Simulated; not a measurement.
# MoSe2: the cost of one run

Method: DFT, plane waves, PAW, no spin polarisation.

### Step 1. The structure to begin with

The cell holds 12 atoms (Mo4Se8): a = 6.606 Å, b = 6.606 Å, c = 6.520 Å, α = 90.00°, β = 90.00°, γ = 120.00°.

As a file:

```xyz
12
Lattice="6.6057 0.0000 0.0000 -3.3029 5.7207 0.0000 0.0000 0.0000 6.5201" Properties=species:S:1:pos:R:3 pbc="T T T"
Mo    0.0000    0.0000    0.0000
Se    0.0000    1.9069    1.6849
Se    1.6514    0.9535    4.8351
Mo   -1.6514    2.8604    0.0000
Se   -1.6514    4.7673    1.6849
Se    0.0000    3.8138    4.8351
Mo    3.3029    0.0000    0.0000
Se    3.3029    1.9069    1.6849
Se    4.9543    0.9535    4.8351
Mo    1.6514    2.8604    0.0000
Se    1.6514    4.7673    1.6849
Se    3.3029    3.8138    4.8351
```

### Step 2. Run 1: PBE

Input file input.yaml:

```yaml
crystal:
  lattice:
    - [6.6057035832, 0.0, 0.0]
    - [-3.3028517916, 5.7207071129, 0.0]
    - [0.0, 0.0, 6.5200580427]
  atoms:
    - { symbol: Mo, position: [0.0, 0.0, 0.0] }
    - { symbol: Se, position: [0.1666666667, 0.3333333333, 0.2584225787] }
    - { symbol: Se, position: [0.3333333333, 0.1666666667, 0.7415774213] }
    - { symbol: Mo, position: [0.0, 0.5, 0.0] }
    - { symbol: Se, position: [0.1666666667, 0.8333333333, 0.2584225787] }
    - { symbol: Se, position: [0.3333333333, 0.6666666667, 0.7415774213] }
    - { symbol: Mo, position: [0.5, 0.0, 0.0] }
    - { symbol: Se, position: [0.6666666667, 0.3333333333, 0.2584225787] }
    - { symbol: Se, position: [0.8333333333, 0.1666666667, 0.7415774213] }
    - { symbol: Mo, position: [0.5, 0.5, 0.0] }
    - { symbol: Se, position: [0.6666666667, 0.8333333333, 0.2584225787] }
    - { symbol: Se, position: [0.8333333333, 0.6666666667, 0.7415774213] }
kpoints:
  mp_grid: { grid: [3, 3, 2] }
hamiltonian:
  xc: pbe
scf:
  occupations: { method: fermi_dirac, width: 0.052 }
md:
  ensemble: npt_langevin
  temperature: 600
  timestep: 2.0
  n_steps: 30
  initial_velocities: maxwell_boltzmann
  seed: 1048
```

Command:

```
> dft run input.yaml --threads 4 --pin off --max-ram 3686MiB --backend cpu --events-out ev --progress --plain --runs-dir out
```

What time and memory should one allow on 4 threads of Arm Neoverse N1, shared host?

About 5.6 min, with a peak of 1.1 GiB.
